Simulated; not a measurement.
Computed with an electronic-structure code, DFT PBE, scalar-relativistic, plane waves, PAW. All cells share a 420 eV cutoff and Γ-centred k meshes spaced about 0.3 Å⁻¹ or finer (0.25 for metals, 2π included). No spin polarisation.

All energies are static (0 K, no zero-point motion).

Compare these two cells of Cd3O2, each relaxed at this level.

A.

```yaml
crystal:
  lattice:
    - [-1.64260, 2.59166, 4.69419]
    - [1.64260, -2.59166, 4.69419]
    - [1.64260, 2.59166, -4.69419]
  atoms:
    - { symbol: Cd, position: [0.35120, 0.35120, 0.00000] }
    - { symbol: Cd, position: [0.64880, 0.64880, 0.00000] }
    - { symbol: Cd, position: [0.00000, 0.00000, 0.00000] }
    - { symbol: O, position: [0.17390, 0.67390, 0.50000] }
    - { symbol: O, position: [0.82610, 0.32610, 0.50000] }
```

B.

```yaml
crystal:
  lattice:
    - [3.30045, 0.00000, 0.00000]
    - [0.00000, 3.30045, 0.00000]
    - [0.00000, 0.00000, 15.72952]
  atoms:
    - { symbol: Cd, position: [0.00000, 0.50000, 0.26860] }
    - { symbol: Cd, position: [0.50000, 0.00000, 0.73140] }
    - { symbol: Cd, position: [0.00000, 0.50000, 0.57728] }
    - { symbol: Cd, position: [0.50000, 0.00000, 0.42272] }
    - { symbol: Cd, position: [0.00000, 0.50000, 0.06940] }
    - { symbol: Cd, position: [0.50000, 0.00000, 0.93060] }
    - { symbol: O, position: [0.00000, 0.50000, 0.42196] }
    - { symbol: O, position: [0.50000, 0.00000, 0.57805] }
    - { symbol: O, position: [0.00000, 0.50000, 0.73090] }
    - { symbol: O, position: [0.50000, 0.00000, 0.26910] }
```

**Question.** Which would you expect to be lower, and how large is the difference?

**Answer.** B is lower, by 29 meV/atom. A has space group Immm (No. 71), 16.0 Å³/atom and no gap on its mesh; B has space group P4/nmm (No. 129), 17.1 Å³/atom and no gap. Counting O atoms around Cd (those within 1.25 times the shortest such distance or 1.15 times the sum of covalent radii, 1.27 where that leaves under three; a plus sign parts nearer from farther groups; the shortest distance is added where it exceeds 1.18 times the sum of covalent radii; a slash parts the counts of unlike sites), A has Cd 2+2/4 and B has Cd 4 from 3.9 Å/5/6. The lower one is the more open, so pressure narrows the difference. In A, around Cd on a site of symmetry mm2 lie 2 O at 2.34 Å, 2 O at 2.60 Å and 1 Cd at 2.79 Å; Cd on a site of symmetry mmm has 4 O at 2.32 Å; O is surrounded by 4 Cd at 2.32–2.34 Å and 2 Cd at 2.60 Å. In B, Cd on its first site is surrounded by 5 O at 2.33–2.41 Å and 5 Cd at 3.13–3.30 Å; Cd on its second site is surrounded by 6 O at 2.33–2.44 Å; around O on its first site lie 6 Cd at 2.33–2.44 Å; 2 more sites not described. Both come from trial cells of a structure search, whose lowest cell (anti-tetradymite type, R-3m, 15.5 Å³/atom) lies 72 meV/atom below the lower of the two.

For metals, differences of a few meV/atom aren't resolved. Trial moments fell under 0.15 μB along the way in Immm and P4/nmm; another start might hold them. Cells relaxed within their symmetry can be saddle points. Some structure types and database cells were kept out of the candidates from the start, so a known form may be missing.

Wall-clock times with 5 to 10 atoms in the input, where recorded: PBE single point (4 runs), 31 to 34 s each; PBE cell relaxation (3 runs), 2.2 to 5.7 min each. They ran on one thread of Arm Neoverse V2. Launch command: `dft run input.yaml --threads 1 --pin off --max-ram 2560MiB --backend cpu --events-out ev --progress --plain --runs-dir out`. This isn't a like-for-like benchmark. The hosts were shared, so the times are rough. The program was a development build.
